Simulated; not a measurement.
# How an unstable Be structure lowers its energy

Theory: DFT PBE, scalar-relativistic, plane waves, PAW. All cells share a 420 eV cutoff and Γ-centred k meshes spaced at most 0.3 Å⁻¹ (0.19 for metals, 2π included).

The start was the C type (P6_3/mmc, No. 194), relaxed within its symmetry, which ended in P6/mmm (No. 191). A cell of 8 atoms (2 times the primitive one) was then disturbed at random, relaxed without symmetry and relaxed once more on a fine mesh. The k mesh leaves about 4 meV/atom of noise in metals.

Before:

```cif
data_structure
_symmetry_space_group_name_H-M 'P6/mmm'
_symmetry_Int_Tables_number 191
_cell_length_a 3.5681
_cell_length_b 3.5681
_cell_length_c 4.0117
_cell_angle_alpha 90.000
_cell_angle_beta 90.000
_cell_angle_gamma 120.000
_cell_volume 44.23
loop_
_atom_site_label
_atom_site_type_symbol
_atom_site_symmetry_multiplicity
_atom_site_Wyckoff_symbol
_atom_site_fract_x
_atom_site_fract_y
_atom_site_fract_z
_atom_site_occupancy
Be1 Be 2 e 0.00000 0.00000 0.23604 1
Be2 Be 2 c 0.33333 0.66667 0.00000 1
```

After:

```
Be
1.0
    -2.19458    2.19458    1.79046
     2.19458   -2.19458    1.79046
     2.19458    2.19458   -1.79046
Be
4
Direct
  0.65945 0.15945 0.81890
  0.34055 0.84055 0.18110
  0.15945 0.34055 0.50000
  0.84055 0.65945 0.50000
```

Question: Is this a distortion of the same structure or a reconstruction, and what lowers the energy?

Answer: A reconstruction, from P6/mmm (No. 191) to I4/mcm (No. 140). Each Be has on average 11 Be contacts in place of 8.5, longer on average (2.20 → 2.24 Å).

Question: What does it gain?

Answer: 438 meV/atom, with the volume going from 11.06 to 8.62 Å³/atom.

This form isn't the element's structure at ambient conditions.

Wall times, where recorded: PBE single point (8 atoms), 2.9 s; PBE cell relaxation (3 runs, 4 to 8 atoms), 24 s to 2.1 min each. They ran on one thread (processor not recorded). This isn't a like-for-like benchmark. The program was a development build.
